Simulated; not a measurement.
Input

```yaml
crystal:
  lattice:
    - [2.2178908184, -3.7419137515, 0.0]
    - [2.2178908184, 3.7419137515, 0.0]
    - [0.0, 0.0, 4.4249628141]
  atoms:
    - { symbol: Ga, position: [0.8443628362, 0.1556371638, 0.0859373136] }
    - { symbol: Ga, position: [0.6556371638, 0.3443628362, 0.5859373136] }
    - { symbol: Ga, position: [0.1556371638, 0.8443628362, 0.9140626864] }
    - { symbol: Ga, position: [0.3443628362, 0.6556371638, 0.4140626864] }
hamiltonian:
  xc: lda
  pseudopotentials:
    kind: paw_fr
    paw:
      Ga: "pseudopotentials/Ga.paw"
basis:
  ecutwfc: 420
  fft_grid_basis: typed
kpoints:
  mp_grid: { grid: [8, 8, 7], shift: [0, 0, 0] }
magnetization:
  noncollinear: true
  spin_orbit: true
scf:
  occupations: { method: fermi_dirac, width: 0.1 }
```

and its output:

```
Warning: the record states the generating functional pbe (its physics header spells it `PBE`), which answers neither for hamiltonian.xc's functional nor for the lda family's — results may be inconsistent (PPs are generated against a specific XC)
Engine: dft, x86_64-unknown-linux-gnu
Pseudopotentials: kind: paw_fr
Pseudopotential: Ga, paw_fr, valence charge 13, recommended cutoff 420 eV (normal) 
Functional definition: SPW92
  exchange = slater_x
  correlation = pw_c
non-collinear run that drives no moment, with spin-orbit: no starting moment large enough to seed its density (crystal.atoms[].spin), no starting occupations that ask for one, no magnetisation constraint and no magnetic field, so the semilocal B_xc is pinned to zero
Crystal: 4 atoms, lattice volume = 73.447 Å³
Basis set: ecut = 420 eV, 1477 PW (Γ)
Bands: 64, of which v1, the nominal top of the filled ones, is band 52 counted from 1 (51 counted from 0)
Symmetry: 8 space group operations + 8 with time reversal
Magnetic group: BNS 64.470 (UNI 568), of the structure as read, at distance tolerance 4.2e-5 Å
k-points: 84 of 448
Projection manifold: j_resolved (fully-relativistic pseudo-atomic orbitals)
Non-local potential: Ga, projectors of the file, l = 0: 2, l = 1: 4, l = 2: 6, l = 3: 2
PAW form: soft (Blöchl's): semilocal exchange-correlation on the pseudo side does not see the compensation charge
PAW frozen core: Ga, regenerated for the run's functional, and the local potential with it (the file was generated under x = pbe(κ = 0.804, μ = 0.2195149727645171), c = pbe(β = 0.06672455060314922))
PAW one-centre angular grid: Ga, 590 points (default); XC on 64 Gauss nodes
Initial density: superposition of atomic densities (chi_scale 0.1, normalization cell)
Initial wavefunctions: pseudopotential atomic-orbital guess
Functional: x = slater, c = lda
SCF iter   1: F=—  HF=-14828.407687 eV  |F-HF|=—  |Δ(HF+E_count)|=         —  Δρ=3.02e-2  dr2=5.41e-1  dr2_m=0.00e0 (ungated)  ethr=3.10e-3  |M|=0.00e0 ∫|m|=0.00e0 μB  |m|>n=0.0e0 m-floor=0.0e0 τ_xc=0.0e0  β_m=0.30  ⟨swp⟩=5.7  Hψ=11100  notcnv=0  defer=22
spin=Noncollinear: Kerker preconditioning applied to the charge; magnetization (m_x, m_y, m_z) channels mix plain (no charge-response kernel on spin).
SCF iter   2: F=—  HF=-14828.297661 eV  |F-HF|=—  |Δ(HF+E_count)|=   1.10e-1  Δρ=2.23e-2  dr2=2.83e-1  dr2_m=0.00e0 (ungated)  ethr=1.04e-3  |M|=0.00e0 ∫|m|=0.00e0 μB  |m|>n=0.0e0 m-floor=0.0e0 τ_xc=0.0e0  β_m=0.53  ⟨swp⟩=3.0  Hψ=5124  notcnv=0  defer=234
SCF iter   3: F=—  HF=-14828.235466 eV  |F-HF|=—  |Δ(HF+E_count)|=   6.22e-2  Δρ=9.01e-3  dr2=5.14e-2  dr2_m=0.00e0 (ungated)  ethr=5.44e-4  |M|=0.00e0 ∫|m|=0.00e0 μB  |m|>n=0.0e0 m-floor=0.0e0 τ_xc=0.0e0  β_m=0.59  ⟨swp⟩=2.0  Hψ=2904  notcnv=0  defer=234
SCF iter   4: F=—  HF=-14828.226740 eV  |F-HF|=—  |Δ(HF+E_count)|=   8.73e-3  Δρ=1.91e-3  dr2=3.79e-3  dr2_m=0.00e0 (ungated)  ethr=9.89e-5  |M|=0.00e0 ∫|m|=0.00e0 μB  |m|>n=0.0e0 m-floor=0.0e0 τ_xc=0.0e0  β_m=0.80  ⟨swp⟩=2.0  Hψ=5134  notcnv=0  defer=234
SCF iter   5: F=—  HF=-14828.225864 eV  |F-HF|=—  |Δ(HF+E_count)|=   8.76e-4  Δρ=4.56e-4  dr2=3.47e-4  dr2_m=0.00e0 (ungated)  ethr=7.29e-6  |M|=0.00e0 ∫|m|=0.00e0 μB  |m|>n=0.0e0 m-floor=0.0e0 τ_xc=0.0e0  β_m=0.90  ⟨swp⟩=2.0  Hψ=3001  notcnv=0  defer=234
SCF iter   6: F=—  HF=-14828.225812 eV  |F-HF|=—  |Δ(HF+E_count)|=   5.21e-5  Δρ=2.00e-4  dr2=2.82e-5  dr2_m=0.00e0 (ungated)  ethr=6.68e-7  |M|=0.00e0 ∫|m|=0.00e0 μB  |m|>n=0.0e0 m-floor=0.0e0 τ_xc=0.0e0  β_m=0.95  ⟨swp⟩=2.1  Hψ=4729  notcnv=0  defer=234
SCF iter   7: F=—  HF=-14828.225808 eV  |F-HF|=—  |Δ(HF+E_count)|=   4.21e-6  Δρ=3.11e-5  dr2=4.80e-7  dr2_m=0.00e0 (ungated)  ethr=5.42e-8  |M|=0.00e0 ∫|m|=0.00e0 μB  |m|>n=0.0e0 m-floor=0.0e0 τ_xc=0.0e0  β_m=0.97  ⟨swp⟩=2.0  Hψ=3062  notcnv=0  defer=234
SCF iter   8: F=-14828.225808 eV  HF=-14828.225808 eV  |F-HF|=4.70e-9  |Δ(HF+E_count)|=   5.43e-7  Δρ=8.17e-6  dr2=3.80e-8  dr2_m=0.00e0 (ungated)  ethr=1.92e-10  |M|=0.00e0 ∫|m|=0.00e0 μB  |m|>n=0.0e0 m-floor=0.0e0 τ_xc=0.0e0  ⟨swp⟩=3.0  Hψ=6673  notcnv=0
SCF 1 converged in 8 iterations: F = -14828.225808 eV  dr2 = 3.80e-8
SCF converged after 8 iterations
Magnetization: |M| = 0.0000 μB,  M = (+0.0000, +0.0000, +0.0000) μB
Absolute magnetization: 0.0000 μB (∫|m|)
  site 0: m = (+0.0000, +0.0000, +0.0000) μB, |m| = 0.0000 μB  (R = 1.01 Å)
  site 1: m = (+0.0000, +0.0000, +0.0000) μB, |m| = 0.0000 μB  (R = 1.01 Å)
  site 2: m = (+0.0000, +0.0000, +0.0000) μB, |m| = 0.0000 μB  (R = 1.01 Å)
  site 3: m = (+0.0000, +0.0000, +0.0000) μB, |m| = 0.0000 μB  (R = 1.01 Å)
Free energy (F): -14828.225808 eV
Harris-Foulkes:  -14828.225808 eV  (|F-HF|=4.70e-9)
Internal energy: -14828.195787 eV  (E = F + TS)
E sigma→0 (E₀):  -14828.210798 eV
Entropy (-TS):   -0.030021 eV (-7.505 meV/atom)
Fermi energy:    9.550221 eV
--- Per-component energies (eV) ---
  E_band       = -161.705606
  E_kinetic    = 466.145790
  E_local      = -7431.007678  (includes V_loc(G=0)·N_el)
  E_nonlocal   = 1698.590235
  E_hartree    = 3490.498752
  E_xc         = -278.465265
  E_vxc        = -238.099847  (∫ρ·V_xc dr)
  E_paw        = -7641.812199  (= ΣΔE_a)
  E_vpaw       = -1638.327961  (= ΣTr[D̂ρ^β])
  E_aug_tail   = -0.000477  (compensation charges beyond the density's cutoff)
  E_ewald      = -5139.080501
  E_core_change = 6.935555  (= ΣΔE_core)
  E_smearing   = -0.030021  (= −TS)
  E_closure    = -0.000000  (closes the sum)
  Σ components = -14828.225808   (vs F -14828.225808, Δ=0.00e0)
```

Cost: the run behind this (4 atoms in its input) took 69 s (wall time) on one thread (processor not recorded). The program was a development build.
